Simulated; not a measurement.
All numbers below come from an electronic-structure code, DFT PBE, scalar-relativistic, plane waves, PAW. All cells share a 420 eV cutoff and Γ-centred k meshes spaced at most about 0.3 Å⁻¹ (about 0.25 or finer for metals, 2π included). No spin polarisation in the final relaxations.

These are static total energies at zero pressure.

Two forms of Sb were relaxed alike.

A.

```cif
data_structure
_symmetry_space_group_name_H-M 'P4/mbm'
_symmetry_Int_Tables_number 127
_cell_length_a 7.9162
_cell_length_b 7.9162
_cell_length_c 3.1393
_cell_angle_alpha 90.000
_cell_angle_beta 90.000
_cell_angle_gamma 90.000
_cell_volume 196.73
loop_
_atom_site_label
_atom_site_type_symbol
_atom_site_symmetry_multiplicity
_atom_site_Wyckoff_symbol
_atom_site_fract_x
_atom_site_fract_y
_atom_site_fract_z
_atom_site_occupancy
Sb1 Sb 2 a 0.50000 0.50000 0.00000 1
Sb2 Sb 4 g 0.86975 0.63025 0.00000 1
```

B.

```cif
data_structure
_symmetry_space_group_name_H-M 'Pm-3m'
_symmetry_Int_Tables_number 221
_cell_length_a 3.1088
_cell_length_b 3.1088
_cell_length_c 3.1088
_cell_angle_alpha 90.000
_cell_angle_beta 90.000
_cell_angle_gamma 90.000
_cell_volume 30.05
loop_
_atom_site_label
_atom_site_type_symbol
_atom_site_symmetry_multiplicity
_atom_site_Wyckoff_symbol
_atom_site_fract_x
_atom_site_fract_y
_atom_site_fract_z
_atom_site_occupancy
Sb1 Sb 1 b 0.50000 0.50000 0.50000 1
```

Task: Which form is favoured at zero pressure, and by what margin per atom?

Result: B is lower, by 74 meV/atom. A has space group P4/mbm (No. 127), 32.8 Å³/atom and no gap on its mesh; B has the simple cubic type, space group Pm-3m (No. 221), 30.0 Å³/atom and no gap. Counting all near atoms (those within 1.25 times the shortest such distance or 1.15 times the sum of covalent radii; a slash parts the counts of unlike sites), A has Sb 5/6 and B has Sb 6. The denser one is the lower, and pressure would at first widen the difference. In A, Sb on a site of symmetry 4/m has 6 Sb at 3.10–3.14 Å; Sb on a site of symmetry m2m has 1 Sb at 2.92 Å and 4 Sb at 3.10–3.14 Å. In B, Sb is surrounded by 6 Sb at 3.11 Å. Both come from invented guesses. A third cell relaxed alike, in Pnma, lies 6 meV/atom below the lower of the two. The part of the Crystallography Open Database at hand lists Sb in space groups No. 139, 166, 194, 221, 225 and others; sharing a group (Pm-3m) doesn't make a cell the listed structure.

Spin–orbit coupling, which can matter for Sb, is left out. Cells relaxed within their symmetry can be saddle points.

Run times: 3 of the runs behind this (PBE cell relaxation; inputs of 4 to 8 atoms) took 4.6 to 13 min of wall time each, on one thread of Arm Neoverse V1. Launch command: `dft run input.yaml --threads 1 --pin off --max-ram 2560MiB --backend cpu --events-out ev --progress --plain --runs-dir out`. The hosts were shared, so the times are rough. The program was a development build.
